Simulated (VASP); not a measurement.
# HfN: transport in the constant relaxation-time approximation, by functional and spin-orbit coupling

HfN, Fm-3m (no. 225), 2 atoms in the cell.

| Functional | Spin-orbit coupling | Variation | Dense mesh (KPOINTS_ELPH) | Conductivity at 300 K (S/m) | Resistivity at 300 K (uOhm cm) | Seebeck coefficient at 300 K (uV/K) |
|---|---|---|---|---|---|---|
| PBE | no | as recommended | 61 × 61 × 61 | 1.73e7 | 5.79 | -2.2 |
| PBEsol | no | as recommended | 61 × 61 × 61 | 1.73e7 | 5.77 | -2.2 |
| LDA | no | as recommended | 61 × 61 × 61 | 1.73e7 | 5.77 | -2.3 |
| r2SCAN | no | as recommended | 61 × 61 × 61 | 1.79e7 | 5.59 | -2.1 |
| PBE | no | no spin-orbit coupling, the same coarser mesh | 41 × 41 × 41 | 1.71e7 | 5.84 | -2.1 |
| PBE | no | range of temperatures, another relaxation time | 61 × 61 × 61 | 8.63e6 | 11.58 | -2.2 |
| PBE | no | linear energy grid | 61 × 61 × 61 | 1.73e7 | 5.79 | -2.2 |
| PBE | no | band velocities written | 10 × 10 × 10 | 1.56e7 | 6.40 | -2.2 |
| PBE | yes | spin-orbit coupling on, coarser mesh | 41 × 41 × 41 | 1.68e7 | 5.95 | -2.1 |

Limits: Conductivity and heat conductivity scale with the typed relaxation time, here the same at all temperatures, so the change of scattering with temperature is missing; rows 1, 2, 3, 4, 5, 6, 7, 8: runs without spin-orbit coupling miss its shifts and splittings of the bands, which are large with heavy elements; row 8: convergence in the dense mesh isn't shown: a finer one can change the values by several percent, and Seebeck coefficients by more.

## Input of the first row

INCAR:
```
PREC = Accurate
ENCUT = 520
EDIFF = 1E-8
LREAL = F
LASPH = T
LWAVE = F
LCHARG = F
ALGO = Normal
NELM = 100
ISMEAR = 1
SIGMA = 0.1
GGA = PE
ELPH_MODE = TRANSPORT
ELPH_SCATTERING_APPROX = CRTA
TRANSPORT_RELAXATION_TIME = 1E-14
ELPH_ISMEAR = -24
ELPH_SELFEN_TEMPS = 100 200 300 400 500
ELPH_SELFEN_CARRIER_DEN = 0.0
TRANSPORT_NEDOS = 501
KPAR = 4
```

KPOINTS:
```
k-points
0
Gamma
  13 13 13
```

KPOINTS_ELPH:
```
Automatic mesh
0
Gamma
  61 61 61
  0 0 0
```

POSCAR:
```
HfN
1.0
    0.0000000000      2.2560000000      2.2560000000
    2.2560000000      0.0000000000      2.2560000000
    2.2560000000      2.2560000000      0.0000000000
Hf N
1 1
Direct
    0.0000000000      0.0000000000      0.0000000000
    0.5000000000      0.5000000000      0.5000000000
```

Commands:
```
cat potpaw_PBE.64/Hf_pv/POTCAR potpaw_PBE.64/N/POTCAR > POTCAR
mpirun -np 4 vasp_std > vasp.out
```

Changes of the last row against the first:
```
+ LSORBIT = True
+ GGA_COMPAT = False
+ MAGMOM = 6*0
- mpirun -np 4 vasp_std > vasp.out
+ mpirun -np 4 vasp_ncl > vasp.out
(KPOINTS_ELPH)
-  61 61 61
+  41 41 41
```

VASP 6.6.1 took 234 s on 4 cores (Intel Xeon Platinum 8259CL @ 2.50GHz (Skylake/Cascade Lake)), a shared host.
